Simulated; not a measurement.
**Relaxing vanadium (A15)**

The calculation used DFT, LDA (PW92), plane waves (420 eV) with PAW, scalar-relativistic. (PAW data from PBE, frozen cores regenerated.)

k-point mesh 5×5×5, Fermi-Dirac smearing 0.1 eV, no spin polarisation. Cell and atoms relax.

Starting structure:

```yaml
crystal:
  lattice:
    - [4.8003007812, 0.0, 0.0]
    - [0.0, 4.8003007812, 0.0]
    - [0.0, 0.0, 4.8003007812]
  atoms:
    - { symbol: V, position: [0.0, 0.0, 0.0] }
    - { symbol: V, position: [0.5, 0.5, 0.5] }
    - { symbol: V, position: [0.25, 0.0, 0.5] }
    - { symbol: V, position: [0.75, 0.0, 0.5] }
    - { symbol: V, position: [0.5, 0.25, 0.0] }
    - { symbol: V, position: [0.5, 0.75, 0.0] }
    - { symbol: V, position: [0.0, 0.5, 0.25] }
    - { symbol: V, position: [0.0, 0.5, 0.75] }
hamiltonian:
  xc: lda
  pseudopotentials:
    kind: paw
    paw:
      V: "pseudopotentials/V.paw"
basis:
  ecutwfc: 420
  fft_grid_basis: typed
kpoints:
  mp_grid: { grid: [5, 5, 5], shift: [0, 0, 0] }
magnetization:
  spin_polarized: false
scf:
  occupations: { method: fermi_dirac, width: 0.1 }
relax:
  max_steps: 60
  f_tol: 0.01
  cell: {}
```

Q: The pressure at the start is -13.9 GPa. By how much does the volume change?

A: From 13.83 to 12.80 Å³ per atom, -7.4 %. The final cell has a = 4.678 Å.

Q: How much energy does the relaxation gain?

A: 47.3 meV per atom.

The run behind this (8 atoms in its input) took 27 s of wall time on 2 threads (processor not recorded). The program was a development build.
